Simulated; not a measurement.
This run works on a generated trial structure, not on a known crystal.

Input and command of a plane-wave DFT calculation:

```yaml
crystal:
  lattice:
    - [3.3432088, 0.0, 0.0]
    - [0.0, 3.3432088, 0.0]
    - [0.0, 0.0, 9.48406261]
  atoms:
    - { symbol: Mo, position: [0.0, 0.5, 0.139] }
    - { symbol: Mo, position: [0.0, 0.5, 0.639] }
    - { symbol: Mo, position: [0.5, 0.0, 0.361] }
    - { symbol: Mo, position: [0.5, 0.0, 0.861] }
    - { symbol: W, position: [0.0, 0.0, 0.0] }
    - { symbol: W, position: [0.5, 0.5, 0.5] }
basis:
  ecutwfc: 420
kpoints:
  mp_grid: { grid: [5, 5, 2] }
hamiltonian:
  xc: pbe
scf:
  occupations: { method: gaussian, width: 0.2 }
  lower_state_search: "off"
output:
  forces: true
  stress: true
  eigenvalues: true
relax:
  adjacent_minimum: "off"
  f_tol: 0.08
  max_steps: 16
  cell: { stress_tol: 0.8 }
```

```bash
dft run input.yaml --threads 1 --pin off --max-ram 2560MiB --backend cpu --events-out ev --progress --plain --runs-dir out
```

Processor: Intel(R) Xeon(R) Processor @ 2.50GHz (Skylake/Cascade Lake), 1 thread, on a host shared with other jobs.

Q: Estimate time, memory and problem size.

A: About 100 s, peak memory 0.43 GiB. It solves 51 bands at 12 k points (after reduction by symmetry) with about 1989 plane waves (on the last cell), in 83 SCF iterations over 13 ionic steps.
